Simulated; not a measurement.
**Calculated with an electronic-structure code: YSiO3, single run**

input.yaml:

```yaml
crystal:
  lattice:
    - [6.420785, 0.0, 0.0]
    - [0.0, 5.154498, 0.0]
    - [-1.267581, 0.0, 4.013413]
  atoms:
    - { symbol: "Y", position: [0.7755, 0.25, 0.6209] }
    - { symbol: "Y", position: [0.2245, 0.75, 0.3791] }
    - { symbol: O, position: [0.376, 0.25, 0.311] }
    - { symbol: O, position: [0.624, 0.75, 0.689] }
    - { symbol: Si, position: [0.215, 0.25, 0.999] }
    - { symbol: Si, position: [0.785, 0.75, 0.001] }
    - { symbol: O, position: [0.179, 0.018, 0.845] }
    - { symbol: O, position: [0.821, 0.518, 0.155] }
    - { symbol: O, position: [0.821, 0.982, 0.155] }
    - { symbol: O, position: [0.179, 0.482, 0.845] }
  symmetry: { tolerance: 0.0003 }
kpoints:
  mp_grid: { grid: [3, 4, 5], shift: [0, 0, 0] }
magnetization:
  spin_polarized: false
scf:
  occupations: { method: fixed }
  max_iter: 50
hamiltonian:
  pseudopotentials: { kind: paw }
  xc: pbe
basis:
  ecutwfc: 420
output:
  forces: true
  stress: true
  eigenvalues: true
```

Run with:

```bash
dft run input.yaml --threads 1 --pin off --max-ram 2560MiB --backend cpu --events-out ev --progress --plain --runs-dir out
```

Origin of the cell: a known structure type with other elements, at an estimated volume, so it need not be a known compound.

Output (shortened):

```
SCF iter   1: F=—  HF=-12371.063562 eV  Δρ=1.12e-2  dr2=2.72e-1  defer=170
SCF iter   2: F=—  HF=-12371.018862 eV  Δρ=6.24e-3  dr2=7.62e-2  defer=191
SCF iter   3: F=—  HF=-12371.008942 eV  Δρ=1.34e-3  dr2=2.36e-3  defer=190
SCF iter   4: F=—  HF=-12371.009383 eV  Δρ=9.07e-4  dr2=9.10e-4  defer=184
SCF iter   5: F=—  HF=-12371.009435 eV  Δρ=1.93e-4  dr2=6.50e-5  defer=184
SCF iter   6: F=—  HF=-12371.009431 eV  Δρ=9.28e-5  dr2=1.06e-5  defer=62
SCF iter   7: F=—  HF=-12371.009435 eV  Δρ=4.83e-5  dr2=2.85e-6  defer=79
SCF iter   8: F=—  HF=-12371.009435 eV  Δρ=1.09e-5  dr2=2.88e-7  defer=79
SCF iter   9: F=-12371.009435 eV  HF=-12371.009435 eV  Δρ=2.39e-6  dr2=1.89e-8
WARN: a fill by count may have filled part of one level: at k-index 7 the highest filled band, 11.039905 eV, and the lowest empty band, 11.039905 eV, stand 3.553e-15 eV apart, within the solve's uncertainty, 3.162e-4 eV. […]
SCF 1 converged in 9 iterations: F = -12371.009435 eV  dr2 = 1.89e-8
SCF converged after 9 iterations
Free energy (F): -12371.009435 eV
Harris-Foulkes:  -12371.009435 eV  (|F-HF|=4.45e-9)
Internal energy: -12371.009435 eV  (E = F + TS)
E sigma→0 (E₀):  -12371.009435 eV
[… 22 lines left out …]
  atom   6  Si     3.185868     0.000000    -7.201811
  atom   7  O     -0.576498   -18.332620   -10.255551
  atom   8  O      0.576498   -18.332620    10.255551
  atom   9  O      0.576498    18.332620    10.255551
  atom  10  O     -0.576498    18.332620   -10.255551
  max |Σ_I F_I| component: 0.00e0 eV/Å
--- Stress (GPa, compression-positive) ---
        9.367417      -0.000000      21.613618
       -0.000000     104.345656      -0.000000
       21.613593      -0.000000      60.628612
  P = ⅓ Tr σ = 58.1139 GPa (581.139 kbar)
```

Problem. What is wrong with this input?

Solution. It holds fixed occupations whatever the gap: `scf.occupations` typed as { method: fixed }. The calculation finished and met its thresholds. Its numbers aren't properties of the system.

Time: 14 s on 1 thread of Arm Neoverse V1, with other jobs on the host, peak memory 0.41 GiB, from the program's own first density.
